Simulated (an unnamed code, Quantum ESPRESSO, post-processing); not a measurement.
# Ballistic transmission: Zn chain with one Co atom in line, part 2 of 5

Aim: the zero-bias transmission with pwcond for this junction: Zn chain with one Co atom in line.

Quantum ESPRESSO 7.5; plane-wave DFT, LDA, GBRV ultrasoft pseudopotentials; cross-check by the unnamed code with PAW datasets.

So far. Step 2 (SCF with pw.x): The run needed 65 iterations to bring the estimated error under 1e-07 Ry; the largest force on any atom, held or free, is 0.16 eV/Å. The cell keeps a moment of -1.8 μB.

**3. The open system, spin up**

Level of this step: transmission by pwcond, lead and junction from one cell; plane-wave DFT, LDA, GBRV ultrasoft pseudopotentials (Quantum ESPRESSO).

prefixt takes both regions from one run: the lead from 0 to bdl, the scattering region from bdl to bds (units of alat). ikind = 1 puts the same lead on both sides. The program's T_tot counts both spins in a run without spin; the tables below give T per spin.

File cond_up.in:

```
&inputcond
  outdir = './out'
  prefixt = 'scf'
  tran_file = 'cond_up.dat'
  bdl = 0.6933333333
  bds = 4.4411466667
  ikind = 1
  ewind = 4.0
  epsproj = 1e-05
  nz1 = 7
  iofspin = 1
  energy0 = 2.0
  denergy = -0.1
/
1
  0.00000000 0.00000000 1.00000000
41
```

On the command line:

```bash
OMP_NUM_THREADS=1 mpirun -n 4 pwcond.x -in cond_up.in > cond_up.out
```

The program printed:

```text
[banner, memory and clock lines left out]
Program PWCOND v.7.5 starts

          URL

     ./out/scf.save/

     IMPORTANT: XC functional enforced from input :
     Exchange-correlation= PZ
                           (   1   1   0   0   0   0   0)
     Any further DFT definition will be discarded
     Please, verify this is what you really want

     Check: negative core charge=   -0.000002

     negative rho (up, down):  1.533E-04 5.614E-05
     Reading collected, re-writing distributed wavefunctions

===== INPUT FILE containing all the regions =====

     GEOMETRY:

     lattice parameter (alat)  =      14.1729  a.u.
     the volume                =   12643.7386 (a.u.)^3
     the cross section         =     200.8724 (a.u.)^2
     l of the unit cell        =       4.4411 (alat)
     number of atoms/cell      =           13
     number of atomic types    =            2

     crystal axes: (cart. coord. in units of alat)
               a(1) = (  1.0000  0.0000  0.0000 )
               a(2) = (  0.0000  1.0000  0.0000 )
               a(3) = (  0.0000  0.0000  4.4411 )

   Cartesian axes

     site n.     atom                  positions (alat units)
          1        Zn     tau(  1)=(  0.5000  0.5000  4.4411  )
          2        Zn     tau(  2)=(  0.5000  0.5000  0.3467  )
          3        Zn     tau(  3)=(  0.5000  0.5000  0.6933  )
          4        Zn     tau(  4)=(  0.5000  0.5000  1.0400  )
          5        Zn     tau(  5)=(  0.5000  0.5000  1.3867  )
          6        Zn     tau(  6)=(  0.5000  0.5000  1.7333  )
          7        Co     tau(  7)=(  0.5000  0.5000  2.0472  )
          8        Zn     tau(  8)=(  0.5000  0.5000  2.3611  )
          9        Zn     tau(  9)=(  0.5000  0.5000  2.7078  )
         10        Zn     tau( 10)=(  0.5000  0.5000  3.0545  )
         11        Zn     tau( 11)=(  0.5000  0.5000  3.4011  )
         12        Zn     tau( 12)=(  0.5000  0.5000  3.7478  )
         13        Zn     tau( 13)=(  0.5000  0.5000  4.0945  )

     nr1s                      =           54
     nr2s                      =           54
     nr3s                      =          240
     nr1sx                     =           54
     nr2sx                     =           54
     nr3sx                     =          240
     nr1                       =           60
     nr2                       =           60
     nr3                       =          270
     nr1x                      =           60
     nr2x                      =           60
     nr3x                      =          270

 _______________________________
  Radii of nonlocal spheres:

     type       ibeta     ang. mom.          radius (alat units)
       Zn         1         0                    0.1284
       Zn         2         0                    0.1284
       Zn         3         1                    0.1284
       Zn         4         1                    0.1284
       Zn         5         2                    0.1284
       Zn         6         2                    0.1284
       Co         1         0                    0.1106
       Co         2         0                    0.1106
       Co         3         1                    0.1106
       Co         4         1                    0.1106
       Co         5         2                    0.1106
       Co         6         2                    0.1106
----- General information -----

--- T calc. with identical leads (ikind=1) ---

         LSDA calculations, spin index =     1

     nrx                       =           54
     nry                       =           54
     nz1                       =            7

     energy0               =         2.0E+00
     denergy               =        -1.0E-01
     nenergy               =         41
     ecut2d                =         3.4E+01
     ewind                 =         4.0E+00
     epsproj               =         1.0E-05

     number of k_|| points=    1
                       cryst. coord.
        k(    1) = (   0.0000000   0.0000000), wk =   1.0000000
----- Information about left/right lead -----

     nocros                   =           18
     noins                    =           18
     norb                     =           54
     norbf                    =          216
     nrz                      =           37

      iorb      type   ibeta   ang. mom.   m       position (alat)
        1        1       1        0        1   taunew(   1)=(  0.5000  0.5000  0.0000)
        2        1       2        0        1   taunew(   2)=(  0.5000  0.5000  0.0000)
        3        1       3        1        1   taunew(   3)=(  0.5000  0.5000  0.0000)
        4        1       3        1        2   taunew(   4)=(  0.5000  0.5000  0.0000)
        5        1       3        1        3   taunew(   5)=(  0.5000  0.5000  0.0000)
        6        1       4        1        1   taunew(   6)=(  0.5000  0.5000  0.0000)
        7        1       4        1        2   taunew(   7)=(  0.5000  0.5000  0.0000)
        8        1       4        1        3   taunew(   8)=(  0.5000  0.5000  0.0000)
        9        1       5        2        1   taunew(   9)=(  0.5000  0.5000  0.0000)
       10        1       5        2        2   taunew(  10)=(  0.5000  0.5000  0.0000)
       11        1       5        2        3   taunew(  11)=(  0.5000  0.5000  0.0000)
       12        1       5        2        4   taunew(  12)=(  0.5000  0.5000  0.0000)
       13        1       5        2        5   taunew(  13)=(  0.5000  0.5000  0.0000)
       14        1       6        2        1   taunew(  14)=(  0.5000  0.5000  0.0000)
       15        1       6        2        2   taunew(  15)=(  0.5000  0.5000  0.0000)
       16        1       6        2        3   taunew(  16)=(  0.5000  0.5000  0.0000)
       17        1       6        2        4   taunew(  17)=(  0.5000  0.5000  0.0000)
       18        1       6        2        5   taunew(  18)=(  0.5000  0.5000  0.0000)
       19        1       1        0        1   taunew(  19)=(  0.5000  0.5000  0.3467)
       20        1       2        0        1   taunew(  20)=(  0.5000  0.5000  0.3467)
       21        1       3        1        1   taunew(  21)=(  0.5000  0.5000  0.3467)
       22        1       3        1        2   taunew(  22)=(  0.5000  0.5000  0.3467)
       23        1       3        1        3   taunew(  23)=(  0.5000  0.5000  0.3467)
       24        1       4        1        1   taunew(  24)=(  0.5000  0.5000  0.3467)
       25        1       4        1        2   taunew(  25)=(  0.5000  0.5000  0.3467)
       26        1       4        1        3   taunew(  26)=(  0.5000  0.5000  0.3467)
       27        1       5        2        1   taunew(  27)=(  0.5000  0.5000  0.3467)
[...]
204        1       4        1        1   taunew( 204)=(  0.5000  0.5000  3.7478)
      205        1       4        1        2   taunew( 205)=(  0.5000  0.5000  3.7478)
      206        1       4        1        3   taunew( 206)=(  0.5000  0.5000  3.7478)
      207        1       5        2        1   taunew( 207)=(  0.5000  0.5000  3.7478)
      208        1       5        2        2   taunew( 208)=(  0.5000  0.5000  3.7478)
      209        1       5        2        3   taunew( 209)=(  0.5000  0.5000  3.7478)
      210        1       5        2        4   taunew( 210)=(  0.5000  0.5000  3.7478)
      211        1       5        2        5   taunew( 211)=(  0.5000  0.5000  3.7478)
      212        1       6        2        1   taunew( 212)=(  0.5000  0.5000  3.7478)
      213        1       6        2        2   taunew( 213)=(  0.5000  0.5000  3.7478)
      214        1       6        2        3   taunew( 214)=(  0.5000  0.5000  3.7478)
      215        1       6        2        4   taunew( 215)=(  0.5000  0.5000  3.7478)
      216        1       6        2        5   taunew( 216)=(  0.5000  0.5000  3.7478)
 ngper, shell number =          545          70
 ngper, n2d =          545         125
---  E-Ef =    2.0000000  k =    0.0000000   0.0000000
---  ie =          1  ik =          1
 Nchannels of the left tip =            3
 Right moving states:
   k1(2pi/a)   k2(2pi/a)   E-Ef (eV)
   0.1517014  -0.0000095   2.0000000
  -0.4365952  -0.0000080   2.0000000
  -0.4365952  -0.0000080   2.0000000
 Left moving states:
   k1(2pi/a)   k2(2pi/a)   E-Ef (eV)
  -0.1517014  -0.0000095   2.0000000
   0.4365952  -0.0000080   2.0000000
   0.4365952  -0.0000080   2.0000000

 to transmit
 Band j to band i transmissions and reflections:
    j         i     |T_ij|^2    |R_ij|^2

    1 -->     1     0.61662     0.38338
    1 -->     2     0.00000     0.00000
    1 -->     3     0.00000     0.00000
   Total T_j, R_j =    0.61662  0.38338

    2 -->     1     0.00000     0.00000
    2 -->     2     0.97902     0.00963
    2 -->     3     0.00000     0.01135
   Total T_j, R_j =    0.97902  0.02098

    3 -->     1     0.00000     0.00000
    3 -->     2     0.00000     0.01135
    3 -->     3     0.97902     0.00963
   Total T_j, R_j =    0.97902  0.02098

          E-Ef(ev), T =    2.0000000   2.5746579
---  E-Ef =    1.9000000  k =    0.0000000   0.0000000
---  ie =          2  ik =          1
 Nchannels of the left tip =            3
 Right moving states:
   k1(2pi/a)   k2(2pi/a)   E-Ef (eV)
   0.1442476  -0.0000096   1.9000000
  -0.4522109  -0.0000081   1.9000000
  -0.4522109  -0.0000081   1.9000000
 Left moving states:
   k1(2pi/a)   k2(2pi/a)   E-Ef (eV)
  -0.1442476  -0.0000096   1.9000000
   0.4522109  -0.0000081   1.9000000
   0.4522109  -0.0000081   1.9000000

 to transmit
 Band j to band i transmissions and reflections:
    j         i     |T_ij|^2    |R_ij|^2

    1 -->     1     0.60787     0.39213
    1 -->     2     0.00000     0.00000
    1 -->     3     0.00000     0.00000
   Total T_j, R_j =    0.60787  0.39213

    2 -->     1     0.00000     0.00000
    2 -->     2     0.96777     0.01067
    2 -->     3     0.00000     0.02155
   Total T_j, R_j =    0.96777  0.03223

    3 -->     1     0.00000     0.00000
    3 -->     2     0.00000     0.02155
    3 -->     3     0.96777     0.01067
   Total T_j, R_j =    0.96777  0.03223

          E-Ef(ev), T =    1.9000000   2.5434126
---  E-Ef =    1.8000000  k =    0.0000000   0.0000000
---  ie =          3  ik =          1
 Nchannels of the left tip =            3
 Right moving states:
   k1(2pi/a)   k2(2pi/a)   E-Ef (eV)
   0.1367468  -0.0000096   1.8000000
  -0.4682070  -0.0000082   1.8000000
  -0.4682070  -0.0000082   1.8000000
 Left moving states:
   k1(2pi/a)   k2(2pi/a)   E-Ef (eV)
  -0.1367468  -0.0000096   1.8000000
   0.4682070  -0.0000082   1.8000000
   0.4682070  -0.0000082   1.8000000

 to transmit
 Band j to band i transmissions and reflections:
    j         i     |T_ij|^2    |R_ij|^2

    1 -->     1     0.59893     0.40107
    1 -->     2     0.00000     0.00000
    1 -->     3     0.00000     0.00000
   Total T_j, R_j =    0.59893  0.40107

    2 -->     1     0.00000     0.00000
    2 -->     2     0.94860     0.01021
    2 -->     3     0.00000     0.04119
   Total T_j, R_j =    0.94860  0.05140

    3 -->     1     0.00000     0.00000
    3 -->     2     0.00000     0.04119
    3 -->     3     0.94860     0.01021
   Total T_j, R_j =    0.94860  0.05140

          E-Ef(ev), T =    1.8000000   2.4961254
[... further energies and points left out ...]
---  E-Ef =   -1.8000000  k =    0.0000000   0.0000000
---  ie =         39  ik =          1
 Nchannels of the left tip =            1
 Right moving states:
   k1(2pi/a)   k2(2pi/a)   E-Ef (eV)
  -0.1701845  -0.0000099  -1.8000000
 Left moving states:
   k1(2pi/a)   k2(2pi/a)   E-Ef (eV)
   0.1701845  -0.0000099  -1.8000000

 to transmit
 Band j to band i transmissions and reflections:
    j         i     |T_ij|^2    |R_ij|^2

    1 -->     1     0.75840     0.24160
   Total T_j, R_j =    0.75840  0.24160

          E-Ef(ev), T =   -1.8000000   0.7583980
---  E-Ef =   -1.9000000  k =    0.0000000   0.0000000
---  ie =         40  ik =          1
 Nchannels of the left tip =            1
 Right moving states:
   k1(2pi/a)   k2(2pi/a)   E-Ef (eV)
  -0.1805398  -0.0000099  -1.9000000
 Left moving states:
   k1(2pi/a)   k2(2pi/a)   E-Ef (eV)
   0.1805398  -0.0000099  -1.9000000

 to transmit
 Band j to band i transmissions and reflections:
    j         i     |T_ij|^2    |R_ij|^2

    1 -->     1     0.75605     0.24395
   Total T_j, R_j =    0.75605  0.24395

          E-Ef(ev), T =   -1.9000000   0.7560508
---  E-Ef =   -2.0000000  k =    0.0000000   0.0000000
---  ie =         41  ik =          1
 Nchannels of the left tip =            1
 Right moving states:
   k1(2pi/a)   k2(2pi/a)   E-Ef (eV)
  -0.1910348  -0.0000099  -2.0000000
 Left moving states:
   k1(2pi/a)   k2(2pi/a)   E-Ef (eV)
   0.1910348  -0.0000099  -2.0000000

 to transmit
 Band j to band i transmissions and reflections:
    j         i     |T_ij|^2    |R_ij|^2

    1 -->     1     0.75388     0.24612
   Total T_j, R_j =    0.75388  0.24612

          E-Ef(ev), T =   -2.0000000   0.7538793
   T_tot     2.00000      0.25747E+01
   T_tot     1.90000      0.25434E+01
   T_tot     1.80000      0.24961E+01
   T_tot     1.70000      0.24111E+01
   T_tot     1.60000      0.24060E+01
   T_tot     1.50000      0.22602E+01
   T_tot     1.40000      0.20665E+01
   T_tot     1.30000      0.18491E+01
   T_tot     1.20000      0.16158E+01
   T_tot     1.10000      0.13779E+01
   T_tot     1.00000      0.11447E+01
   T_tot     0.90000      0.92848E+00
   T_tot     0.80000      0.74365E+00
   T_tot     0.70000      0.59659E+00
   T_tot     0.60000      0.47936E+00
   T_tot     0.50000      0.37411E+00
   T_tot     0.40000      0.25691E+00
   T_tot     0.30000      0.88057E-01
   T_tot     0.20000      0.33686E-02
   T_tot     0.10000      0.34353E-03
   T_tot    -0.00000      0.00000E+00
   T_tot    -0.10000      0.00000E+00
   T_tot    -0.20000      0.87007E+00
   T_tot    -0.30000      0.99722E+00
   T_tot    -0.40000      0.95556E+00
   T_tot    -0.50000      0.91275E+00
   T_tot    -0.60000      0.87890E+00
   T_tot    -0.70000      0.85278E+00
   T_tot    -0.80000      0.83247E+00
   T_tot    -0.90000      0.81645E+00
   T_tot    -1.00000      0.80368E+00
   T_tot    -1.10000      0.79338E+00
   T_tot    -1.20000      0.78501E+00
   T_tot    -1.30000      0.77819E+00
   T_tot    -1.40000      0.77259E+00
   T_tot    -1.50000      0.76800E+00
   T_tot    -1.60000      0.76422E+00
   T_tot    -1.70000      0.76107E+00
   T_tot    -1.80000      0.75840E+00
   T_tot    -1.90000      0.75605E+00
   T_tot    -2.00000      0.75388E+00

Note: The following floating-point exceptions are signalling: IEEE_UNDERFLOW_FLAG
Note: The following floating-point exceptions are signalling: IEEE_UNDERFLOW_FLAG
Note: The following floating-point exceptions are signalling: IEEE_UNDERFLOW_FLAG
Note: The following floating-point exceptions are signalling: IEEE_UNDERFLOW_FLAG
```

The run finished, but its numbers are not taken as the system's. The fault: a transmission that the second code doesn't bear out within a factor of two.

**4. Transmission with pwcond.x, spin down**

cond_dn.in, as its differences from the input of step 3:

```diff
@@ -3,3 +3,3 @@
   prefixt = 'scf'
-  tran_file = 'cond_up.dat'
+  tran_file = 'cond_dn.dat'
   bdl = 0.6933333333
@@ -10,3 +10,3 @@
   nz1 = 7
-  iofspin = 1
+  iofspin = 2
   energy0 = 2.0
```

On the command line:

```bash
OMP_NUM_THREADS=1 mpirun -n 4 pwcond.x -in cond_dn.in > cond_dn.out
```

The program printed:

```text
[banner, memory and clock lines left out]
Program PWCOND v.7.5 starts
[citation notice left out]

[...]
./out/scf.save/

[...]
negative rho (up, down):  1.533E-04 5.614E-05
     Reading collected, re-writing distributed wavefunctions

===== INPUT FILE containing all the regions =====

     GEOMETRY:

     lattice parameter (alat)  =      14.1729  a.u.
     the volume                =   12643.7386 (a.u.)^3
     the cross section         =     200.8724 (a.u.)^2
     l of the unit cell        =       4.4411 (alat)
[...]
T_tot    -0.30000      0.99788E+00
   T_tot    -0.40000      0.98480E+00
   T_tot    -0.50000      0.95235E+00
   T_tot    -0.60000      0.92133E+00
   T_tot    -0.70000      0.89389E+00
   T_tot    -0.80000      0.86912E+00
   T_tot    -0.90000      0.84547E+00
   T_tot    -1.00000      0.82096E+00
   T_tot    -1.10000      0.79270E+00
   T_tot    -1.20000      0.75549E+00
   T_tot    -1.30000      0.69774E+00
   T_tot    -1.40000      0.58684E+00
   T_tot    -1.50000      0.30905E+00
   T_tot    -1.60000      0.11713E+00
   T_tot    -1.70000      0.92467E+00
   T_tot    -1.80000      0.99998E+00
   T_tot    -1.90000      0.98671E+00
   T_tot    -2.00000      0.97031E+00

[...]
```

The run finished, but its numbers are not taken as the system's. The fault: a transmission that the second code doesn't bear out within a factor of two.

**5. Both spins together**

The changed values were drawn from a wide range, not chosen for quality; the comparison shows what they did here together.

[end of part 2 of 5]

[Logs are printed without paths, hosts, clocks, repeated set-up lines and the standing remarks that a program may print on its own settings, such as how far it seeks lower states.]

[Hosts, paths, dates, database ids (printed as entryN), source tags and the programs' standing remarks are cut or masked in the printed files.]

[Maps of the electrostatic potential energy from the unnamed code leave out the sawtooth potential of an applied field or a dipole correction, so their vacuum need not be flat; planar profiles and work functions include it.]
